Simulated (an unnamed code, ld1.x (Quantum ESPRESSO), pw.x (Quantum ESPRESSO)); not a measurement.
## Ta: does the PAW potential hold in the solid?

tantalum, PAW, made with ld1.x (Quantum ESPRESSO) 7.5 (PBE, scalar-relativistic). Core [Xe] 4f14, reference 5d3 6s1.75 6p0.25. Waves: 6s (bound): rcut 2.40, rcutus 3.10 bohr; 6s channel at 2 Ry: rcut 2.40, rcutus 3.10 bohr; 6p (bound): rcut 2.55, rcutus 3.30 bohr; 6p channel at 0.55 Ry: rcut 2.55, rcutus 3.30 bohr; 5d (bound): rcut 1.55, rcutus 1.90 bohr; 5d channel at 0.9 Ry: rcut 1.55, rcutus 1.90 bohr. Local part: all-electron potential smoothed inside 2.90 bohr (lloc = -1). Core correction: Bessel-smoothed model core inside 1.75 bohr. Augmentation charge: PSQ, inside the norm-conserving radii.

Atomic tests: cutoffs needed: 25 Ry and 35 Ry (the cutoffs (Ry, on a coarse ladder) from which the occupation-weighted sum of valence levels, in a spherical-Bessel basis at the reference potential, stays within 10 and 1 mRy of its value at 400 Ry); ghost test: no extra level below or beside the all-electron valence levels (s, p, d, f tested) (spherical-Bessel basis up to 400 Ry, 20 bohr box); largest excitation error: -968 meV (all-electron minus pseudo) for 5d1 6s0 6p0, out of 7 test configurations.

Crystal test: fcc Ta in pw.x 7.5, no spin, 13³ k-points, Fermi–Dirac smearing 0.01 Ry, cutoffs 45/360 Ry. The reference is all-electron LAPW (unnamed code) with the same functional, mesh and smearing; V0 and B0 come from Birch–Murnaghan fits to the pressures at five volumes. Errors are pseudo minus all-electron; Δ is the rms difference of the E(V) curves that follow from these fits, minima aligned, over ±6 % about the mean V0. Mesh and smearing are coarse, so the numbers serve the comparison and aren't converged zero-temperature values; the lattice is a test structure that the element need not adopt.

All-electron: a0 = 4.224 Å (V0 = 18.84 Å³/atom), B0 = 188.4 GPa.

Q: How far does the potential miss the all-electron equation of state?

A: mean pressure error (GPa): +2.07; a0 (Å): 4.239; a0 error (%): +0.35; B0 error (%): +4.7; Δ (meV/atom): 8.5. The largest radius (3.30 bohr) exceeds half the bond length (2.83 bohr), so the spheres overlap, which is one possible source of error among others.

| V (Å³/atom) | P all-electron (GPa) | P pseudo (GPa) |
| --- | --- | --- |
| 17.984 | 9.60 | 12.58 |
| 18.458 | 4.06 | 6.52 |
| 18.931 | -0.85 | 1.15 |
| 19.404 | -5.22 | -3.60 |
| 19.878 | -9.10 | -7.80 |

Q: At the middle volume, how do free energy and pressure move when the wave cutoff is lowered (ecutrho held at 360 Ry)?

A:

```json
{"cutoff (Ry)": "20", "shift of F (meV/atom)": "+496.8", "shift of P (GPa)": "-18.18"}
{"cutoff (Ry)": "27", "shift of F (meV/atom)": "+22.0", "shift of P (GPa)": "-1.45"}
{"cutoff (Ry)": "36", "shift of F (meV/atom)": "+4.8", "shift of P (GPa)": "+0.12"}
```

The run at the middle volume (84 k-points, 8 iterations) took about 11 s on one core of a shared host (Neoverse-V1, 32 threads, 247 GiB, load 24).
